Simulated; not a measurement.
Computed with DFT PBE, scalar-relativistic, plane waves, PAW. All cells share a 420 eV cutoff and Γ-centred k meshes spaced about 0.3 Å⁻¹ or finer (0.25 for metals, 2π included). No spin polarisation.

These are static total energies at zero pressure.

Compare these two cells of ScGa2N3, each relaxed at this level.

A. Space group Cmc2_1 (No. 36), orthorhombic, a = 10.005 Å, b = 5.774 Å, c = 5.244 Å. Sc is surrounded by 4 N at 2.10–2.13 Å; Ga has 4 N at 1.97–1.99 Å; N on a site of symmetry 1 has 3 Ga at 1.97 Å and 1 Sc at 2.10 Å; N on a site of symmetry m is surrounded by 2 Ga at 1.99 Å and 2 Sc at 2.11–2.13 Å.

B. Space group Immm (No. 71), orthorhombic, a = 3.070 Å, b = 4.464 Å, c = 9.100 Å. Sc is surrounded by 6 N at 2.21–2.23 Å, 10 Ga at 3.02–3.11 Å and 2 Sc at 3.07 Å; Ga is surrounded by 6 N at 2.09–2.23 Å, 5 Sc at 3.02–3.11 Å and 7 Ga at 3.07–3.09 Å; around N on a site of symmetry mm2 lie 2 Ga at 2.09 Å, 2 Sc at 2.21 Å and 2 Ga at 2.23 Å; around N on a site of symmetry mmm lie 4 Ga at 2.17 Å and 2 Sc at 2.23 Å.

**Question.** Which form is favoured at zero pressure, and by what margin per atom?

**Answer.** A is lower, by 235 meV/atom. A has Sc and Ga ordered on wurtzite sites, space group Cmc2_1 (No. 36), 12.6 Å³/atom and a gap of 2.92 eV on its mesh; B has Sc and Ga ordered on rock salt sites, space group Immm (No. 71), 10.4 Å³/atom and a gap of 1.54 eV. Counting N atoms around Ga and Sc (those within 1.25 times the shortest such distance or 1.15 times the sum of covalent radii, 1.27 where that leaves under three), A has Sc 4, Ga 4 and B has Sc 6, Ga 6. The lower one is the more open, so pressure narrows the difference. Both come from trial cells of a structure search.

Kohn–Sham gaps at this level usually fall short of measured ones. With atoms moved at random, A came back. B had no clear such test and can be a saddle point.

Wall time of the runs, where recorded: PBE cell relaxation (2 runs, 6 to 12 atoms), 2.3 to 4.7 min each on one thread; PBE phonon run, 15 min on 3 threads. They ran on AMD EPYC 7R43 (Zen 3). Launch command of the longest: `dft run input.yaml --threads 3 --pin off --max-ram 7680MiB --backend cpu --events-out ev --progress --plain --runs-dir out`. This isn't a like-for-like benchmark. The hosts were shared, and the program was a development build.
